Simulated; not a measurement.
Theory: DFT PBE, scalar-relativistic, plane waves, PAW. All cells share a 420 eV cutoff and Γ-centred k meshes spaced at most about 0.3 Å⁻¹ (about 0.25 or finer for metals, 2π included). No spin polarisation in the final relaxations.

All energies are static (0 K, no zero-point motion).

Two relaxed structures of Na2ZrO2:

A.

```
Na Zr O
1.0
     1.66625   -8.09402    0.00000
     1.66625    8.09402    0.00000
     0.00000    0.00000    3.28894
Na Zr O
2 1 2
Direct
  0.65223 0.34777 0.50000
  0.34777 0.65223 0.50000
  0.00000 0.00000 0.00000
  0.12248 0.87752 0.00000
  0.87752 0.12248 0.00000
```

B.

```
Na Zr O
1.0
    -1.69637    1.69637    6.86151
     1.69637   -1.69637    6.86151
     1.69637    1.69637   -6.86151
Na Zr O
2 1 2
Direct
  0.67915 0.67915 0.00000
  0.32085 0.32085 0.00000
  0.00000 0.00000 0.00000
  0.85566 0.85566 0.00000
  0.14434 0.14434 0.00000
```

**Question.** Which form is favoured at zero pressure, and by what margin per atom?

**Answer.** B is lower, by 85 meV/atom. A has space group Cmmm (No. 65), 17.7 Å³/atom and no gap on its mesh; B has space group I4/mmm (No. 139), 15.8 Å³/atom and no gap. Counting O atoms around Na and Zr (those within 1.25 times the shortest such distance or 1.15 times the sum of covalent radii, 1.27 where that leaves under three), A has Na 4, Zr 2 and B has Na 5, Zr 2. The denser one is the lower, and pressure would at first widen the difference. In A, Na has 4 O at 2.39 Å, 4 Na at 3.29–3.33 Å and 4 Zr at 3.40 Å; around Zr lie 2 O at 1.98 Å, 4 Zr at 3.29–3.33 Å and 8 Na at 3.40 Å; O is surrounded by 1 Zr at 1.98 Å and 4 Na at 2.39 Å. In B, Na is surrounded by 5 O at 2.42–2.45 Å, 4 Na at 3.09 Å, 4 Na at 3.39 Å and 4 Zr at 3.44 Å; around Zr lie 2 O at 1.98 Å, 4 Zr at 3.39 Å and 8 Na at 3.44 Å; O is surrounded by 1 Zr at 1.98 Å and 5 Na at 2.42–2.45 Å. Both come from invented guesses. A third cell relaxed alike, in P-3m1, lies 245 meV/atom below the lower of the two.

Cells relaxed within their symmetry can be saddle points.

Cost: 3 of the runs behind this (PBE cell relaxation; inputs of 5 atoms) needed 44 s to 5.8 min of wall time each, on one thread of Arm Neoverse V1. Launch command: `dft run input.yaml --threads 1 --pin off --max-ram 2560MiB --backend cpu --events-out ev --progress --plain --runs-dir out`. The hosts were shared, and the program was a development build.
